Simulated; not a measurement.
The calculation used DFT PBE, scalar-relativistic, plane waves, PAW. Several structures of Zn₅Ge₂O from a search were relaxed, and the powder pattern of one of them was computed from 10° to 70° in 2θ (λ = 1.5406 Å).

Cu Kα1 powder pattern (kinematic, no thermal factors).
| 2θ (°) | relative intensity |
| --- | --- |
| 16.92 | 2 |
| 21.26 | 2 |
| 22.38 | 7 |
| 26.51 | 100 |
| 27.02 | 81 |
| 31.88 | 28 |
| 32.23 | 64 |
| 34.23 | 5 |
| 34.67 | 50 |
| 34.86 | 19 |
| 35.74 | 14 |
| 36.47 | 6 |
| 36.50 | 71 |
| 37.37 | 34 |
| 41.71 | 17 |
| 41.72 | 11 |
| 41.93 | 35 |
| 43.30 | 50 |
| 43.36 | 28 |
| 43.42 | 34 |
| 43.87 | 16 |
| 44.41 | 13 |
| 45.65 | 13 |
| 45.68 | 23 |
| 47.12 | 52 |
| 48.05 | 19 |
| 48.14 | 1 |
| 50.11 | 30 |
| 51.49 | 18 |
| 52.26 | 42 |
| 52.33 | 3 |
| 52.39 | 9 |
| 54.24 | 5 |
| 54.60 | 1 |
| 55.46 | 4 |
| 55.72 | 12 |
| 56.74 | 2 |
| 57.84 | 2 |
| 57.97 | 11 |
| 58.45 | 1 |
| 58.55 | 6 |
| 58.94 | 2 |
| 59.25 | 5 |
| 59.60 | 4 |
| 60.25 | 13 |
| 60.81 | 23 |
| 62.26 | 13 |
| 62.98 | 5 |
| 63.89 | 3 |
| 64.63 | 7 |
| 65.49 | 6 |
| 66.63 | 3 |
| 66.75 | 9 |
| 67.20 | 2 |
| 67.35 | 7 |
| 67.45 | 2 |
| 68.06 | 1 |
| 68.80 | 4 |
| 69.11 | 2 |

Question: Which structure gives it?
A.

```cif
data_structure
_symmetry_space_group_name_H-M 'P-3m1'
_symmetry_Int_Tables_number 164
_cell_length_a 3.0483
_cell_length_b 3.0483
_cell_length_c 15.3144
_cell_angle_alpha 90.000
_cell_angle_beta 90.000
_cell_angle_gamma 120.000
_cell_volume 123.24
loop_
_atom_site_label
_atom_site_type_symbol
_atom_site_symmetry_multiplicity
_atom_site_Wyckoff_symbol
_atom_site_fract_x
_atom_site_fract_y
_atom_site_fract_z
_atom_site_occupancy
Zn1 Zn 2 d 0.66667 0.33333 0.91590 1
Zn2 Zn 2 d 0.33333 0.66667 0.36838 1
Zn3 Zn 1 b 0.00000 0.00000 0.50000 1
Ge1 Ge 2 d 0.66667 0.33333 0.22399 1
O1 O 1 a 0.00000 0.00000 0.00000 1
```

B.

```cif
data_structure
_symmetry_space_group_name_H-M 'C2'
_symmetry_Int_Tables_number 5
_cell_length_a 8.7356
_cell_length_b 6.7183
_cell_length_c 5.1501
_cell_angle_alpha 90.000
_cell_angle_beta 107.047
_cell_angle_gamma 90.000
_cell_volume 288.97
loop_
_atom_site_label
_atom_site_type_symbol
_atom_site_symmetry_multiplicity
_atom_site_Wyckoff_symbol
_atom_site_fract_x
_atom_site_fract_y
_atom_site_fract_z
_atom_site_occupancy
Zn1 Zn 2 b 0.50000 0.71361 0.50000 1
Zn2 Zn 2 a 0.50000 0.08932 0.00000 1
Zn3 Zn 2 b 0.50000 0.27037 0.50000 1
Zn4 Zn 4 c 0.20706 0.16064 0.12308 1
Ge1 Ge 4 c 0.77933 0.81296 0.69988 1
O1 O 2 a 0.50000 0.80051 0.00000 1
```

C.

```cif
data_structure
_symmetry_space_group_name_H-M 'P4/mmm'
_symmetry_Int_Tables_number 123
_cell_length_a 5.6178
_cell_length_b 5.6178
_cell_length_c 4.1720
_cell_angle_alpha 90.000
_cell_angle_beta 90.000
_cell_angle_gamma 90.000
_cell_volume 131.67
loop_
_atom_site_label
_atom_site_type_symbol
_atom_site_symmetry_multiplicity
_atom_site_Wyckoff_symbol
_atom_site_fract_x
_atom_site_fract_y
_atom_site_fract_z
_atom_site_occupancy
Zn1 Zn 4 j 0.72519 0.72519 0.00000 1
Zn2 Zn 1 b 0.00000 0.00000 0.50000 1
Ge1 Ge 2 e 0.50000 0.00000 0.50000 1
O1 O 1 a 0.00000 0.00000 0.00000 1
```

Answer: B. Its strongest line, at 2θ = 26.51°, has d = λ/(2 sin θ) = 3.359 Å and is the (0 2 0) reflection of the conventional C2 cell with a = 8.736 Å, b = 6.718 Å, c = 5.150 Å, β = 107.0°. The others have their strongest lines at 38.4° (P-3m1); 38.6° (P4/mmm). In energy it lies 21 meV/atom above the lowest of those shown.

These are computed cells and needn't be stable.

Run times: 3 of the runs behind this (PBE cell relaxation; inputs of 8 atoms) took 3.2 to 5.7 min of wall time each, on 1 to 4 threads of Arm Neoverse V2. Launch command of the longest: `dft run input.yaml --threads 4 --pin off --max-ram 10240MiB --backend cpu --events-out ev --progress --plain --runs-dir out`. The hosts were shared with other jobs. The program was a development build.
